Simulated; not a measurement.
MgZrN2 as one 4-atom ordering (R-3m) on the rocksalt lattice, relaxed with r2SCAN, was run under altered settings. All numbers are computed, without spin polarisation but where a row says otherwise.

```
Mg Zr N
1.0
     1.60679    0.92768    5.12784
    -1.60679    0.92768    5.12784
     0.00000   -1.85536    5.12784
Mg Zr N
1 1 2
Direct
  0.00000 0.00000 0.00000
  0.50000 0.50000 0.50000
  0.24612 0.24612 0.24612
  0.75388 0.75388 0.75388
```

The base run's other keys:
```yaml
kpoints:
  mp_grid: { grid: [4, 4, 4] }
hamiltonian:
  xc: hse06
scf:
  occupations: { method: fixed }
  n_extra_bands: 5
```

It takes 14 iterations with 911 plane waves at 420 eV and 13 k points, and leaves a mean stress of -2.18 GPa. The gap over this mesh is 2.044 eV. It ran on 4 threads of Intel(R) Xeon(R) Platinum 8375C CPU @ 2.90GHz (Ice Lake), on a shared host.

Outcomes, with energy and stress as changes against the base:

| setting | outcome | ΔF (meV/atom) | Δ mean stress (GPa) | gap on the mesh (eV) | iterations | wall time |
| --- | --- | --- | --- | --- | --- | --- |
| PBE hybrid, exx coeff 1.0, omega 0.2078 1/Å | converged | – | -11.8 | 5.720 | 24 | 16 s |
| PBE hybrid, exx coeff 0.5, omega 0.2078 1/Å | converged | – | -4.3 | 3.171 | 19 | 13 s |
| basis.ecutwfc: 500 | converged | -1.7 | 0.0 | 2.044 | 14 | 16 s |

A dash marks a value that wasn't obtained or can't be compared. Stress is positive in compression. The base took 13 s.

- PBE hybrid, exx coeff 1.0, omega 0.2078 1/Å. That is 100 % exact exchange, screened with ω = 0.2078 1/Å, against HSE06's 25 % screened at 0.208 1/Å. The mean stress moves by -11.8 GPa and the gap on the mesh by +3.676 eV (to 5.720). Totals of different functionals aren't comparable. The program warns that on this mesh the truncation of the exchange isn't bounded, so part of the change can be an error of the mesh.
- PBE hybrid, exx coeff 0.5, omega 0.2078 1/Å. That is 50 % exact exchange, screened with ω = 0.2078 1/Å, against HSE06's 25 % screened at 0.208 1/Å. The mean stress moves by -4.3 GPa and the gap on the mesh by +1.127 eV (to 3.171). Totals of different functionals aren't comparable.
- basis.ecutwfc: 500. 1165 plane waves in place of 911. The free energy moves by -1.7 meV an atom, the mean stress by 0.0 GPa and the gap on the mesh by 0.000 eV (to 2.044). The base cutoff was converged to that degree.

The program warns that its thresholds are loose for a hybrid's stress.

The meshes of the hybrids are coarse, so their gaps aren't converged to the digits shown.
